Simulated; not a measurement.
## Structures of BaAs3: which is lowest?

Plane-wave DFT with scalar-relativistic PAW potentials, cutoff 420 eV, Γ-centred meshes chosen by cell and gap, Gaussian smearing with energies taken to zero width. Every cell was relaxed (cell and atoms) in a run of its own, within the symmetry of its start. Functional: PBE.

Relaxed structures (starts from databases or built by putting these elements on another compound's sites):
A. Fm-3m, 4 atoms in the computed cell, a = 7.415 Å; sites (symmetry × multiplicity) Ba m-3m × 4, As -43m × 8 + m-3m × 4; start: built
B. Pm-3n, 8 atoms in the computed cell, a = 5.902 Å; sites (symmetry × multiplicity) Ba m-3. × 2, As -4m.2 × 6; start: built

**Question.** Rank them by energy. Could pressure change the order?

**Answer.**
| structure | group | E − E(lowest) (meV/atom) | V (Å³/atom) | gap on mesh (eV) |
| --- | --- | --- | --- | --- |
| A | Fm-3m | 0.0 | 25.48 | 0.00 |
| B | Pm-3n | 53 | 25.70 | 0.00 |

A is lowest, 53 meV/atom under B. The lowest is also the densest of these, so pressure wouldn't bring one of the others in at first order. Other structures may lie lower than all of these, and vibrations aren't counted.

Spin-orbit coupling is left out, which matters for the bands of heavy elements.

Run times: of two timed runs behind this (PBE cell relaxation; inputs of 4 to 8 atoms), the shorter needed 46 s of wall time and the longer 54 s, on one thread of Intel Xeon Platinum 8259CL (Skylake/Cascade Lake). The hosts were shared with other jobs. The program was a development build.
